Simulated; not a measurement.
# La2O3: the cell at several levels of theory

Aim: relax La2O3 (A-La2O3 type) with PBE, r2SCAN, PBEsol and LDA and see how far the functionals disagree on the cell. This is a trial cell built on a prototype, not taken from a measured structure, and it needn't be the compound's ground state.

Code: an electronic-structure code. PAW datasets, plane waves, zero pressure. Spin-unpolarised throughout. Whether this structure exists isn't addressed.

**1. The system as given**

This is the cell as the run starts from it, not yet at rest; its lengths are not the crystal's.

Space group P-3m1 (No. 164), trigonal; a = 4.583 Å, c = 7.149 Å in the conventional setting, 26.01 Å³ an atom. La has 7 O at 2.76–3.17 Å; O has 6 La at 3.17 Å; O has 4 La at 2.76–2.86 Å.

Structure file:

```
CELL_PARAMETERS angstrom
4.58279 0.00000 0.00000
-2.29139 3.96881 0.00000
0.00000 0.00000 7.14915
ATOMIC_POSITIONS crystal
La 0.33333 0.66667 0.24500
La 0.66667 0.33333 0.75500
O 0.00000 0.00000 0.00000
O 0.33333 0.66667 0.64500
O 0.66667 0.33333 0.35500
```

**2. Relaxing with PBE**

Contents of input.yaml:

```yaml
crystal:
  lattice:
    - [4.5827886, 0.0, 0.0]
    - [-2.2913943, 3.9688113478, 0.0]
    - [0.0, 0.0, 7.149150216]
  atoms:
    - { symbol: La, position: [0.3333333333, 0.6666666667, 0.245] }
    - { symbol: La, position: [0.6666666667, 0.3333333333, 0.755] }
    - { symbol: O, position: [0.0, 0.0, 0.0] }
    - { symbol: O, position: [0.3333333333, 0.6666666667, 0.645] }
    - { symbol: O, position: [0.6666666667, 0.3333333333, 0.355] }
kpoints:
  mp_grid: { grid: [6, 6, 4] }
hamiltonian:
  xc: pbe
scf:
  occupations: { method: fermi_dirac, width: 0.02 }
relax:
  f_tol: 0.005
  cell: {}
```

On the command line:

```sh
$ dft run input.yaml --threads 2 --pin off --max-ram 20275MiB --backend cpu --events-out ev --progress --plain --runs-dir out
```

The runs that follow: Relaxing with r2SCAN; Relaxation with PBEsol; LDA: cell and atoms.

Before running it: what results should come out? Wanted: for each run, a; c; volume; space group; SCF geometries.

**Answer**, as computed:

```
 level  a (Å)  c (Å)  volume (Å³/atom)  space group  SCF geometries
   PBE  3.940  6.189            16.643        P-3m1              12
r2SCAN  3.935  6.126            16.431        P-3m1               7
PBEsol  3.906  6.041            15.964        P-3m1               9
   LDA  3.883  5.951            15.539        P-3m1              10
```

**Reading.** From the start to the first minimum the volume moved by -36.0 %. The volume runs from LDA (least) to PBE (most), a spread of 7.1 %, or 2.3 % in length if all axes shared it alike. A measured a is 3.9381 Å (300 K; a printed reference work, monograph); the misses are PBE +0.1 %, r2SCAN -0.1 %, PBEsol -0.8 %, LDA -1.4 %. A measured c is 6.1361 Å (300 K; a printed reference work, monograph); the misses are PBE +0.9 %, r2SCAN -0.2 %, PBEsol -1.5 %, LDA -3.0 %. The calculation is for a static lattice, without the thermal expansion and zero-point motion that a measured cell holds.

**Sources of the measured values.**

A printed reference work, monograph reports, for a bulk crystal of La2O3 at 300 K: lattice constant a 3.9381 Å; lattice constant c 6.1361 Å.

Wall-clock times with 5 atoms in the input: LDA relaxation, 11 s; PBEsol relaxation, 11 s; PBE relaxation, 19 s; r2SCAN relaxation, 20 s. They ran on 2 threads of AMD EPYC 7R13 (Zen 3). Each time covers all that its run computed. The hosts were shared, so the times are rough. The program was a development build.
